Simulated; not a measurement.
**Prototype screening**

All numbers below come from DFT r2SCAN, scalar-relativistic, plane waves, PAW. All cells share a 500 eV cutoff and Γ-centred k meshes spaced at most 0.3 Å⁻¹ (0.19 for metals, 2π included).

Each formula was placed on the sites of the named type and relaxed at zero pressure without lowering the symmetry. No run is spin-polarised. The smearing is 0.1 eV for metals and 0.01 to 0.02 eV otherwise. Energies over the elements count from the elements' standard structures at the same level, with no empirical corrections.

The k mesh leaves about 4 meV/atom of noise in metals.

```tsv
formula	started on type	final group	a or a / b (Å)	c (Å)	V (Å³/atom)	E over elements (eV/atom)	gap on mesh (eV)
Pd	indium (bct)	Fm-3m	3.91	3.91	14.9	0.01	0.00
BeCr	rock salt	Fm-3m	4.33	4.33	10.1	?	0.00
SiB3	ReO3	Pm-3m	3.99	3.99	15.9	?	0.00
BeC3	Cu3Au (L1_2)	Pm-3m	3.01	3.01	6.8	?	0.00
Pd	beta-tungsten (A15)	Pm-3n	4.97	4.97	15.3	0.14	0.00
Pd	alpha-gallium	Fmmm	2.74 / 4.65	9.80	15.6	?	0.00
```

(1) E over elements (eV/atom) of BeCr on the rock salt type?

(2) E over elements (eV/atom) of SiB3 on the ReO3 type?

(3) E over elements (eV/atom) of BeC3 on the Cu3Au (L1_2) type?

(4) E over elements (eV/atom) of Pd on the alpha-gallium type?

Answers

(1) 0.71

(2) 2.20

(3) 3.06

(4) 0.16

Time and hardware: 12 timed runs behind this took 1.6 s to 4.4 min of wall time each (median 24 s), on 1 to 8 threads of Arm Neoverse V2 or Intel Xeon 6975P-C (Granite Rapids), where recorded. Some hosts were shared, so the times are rough. The program was a development build.
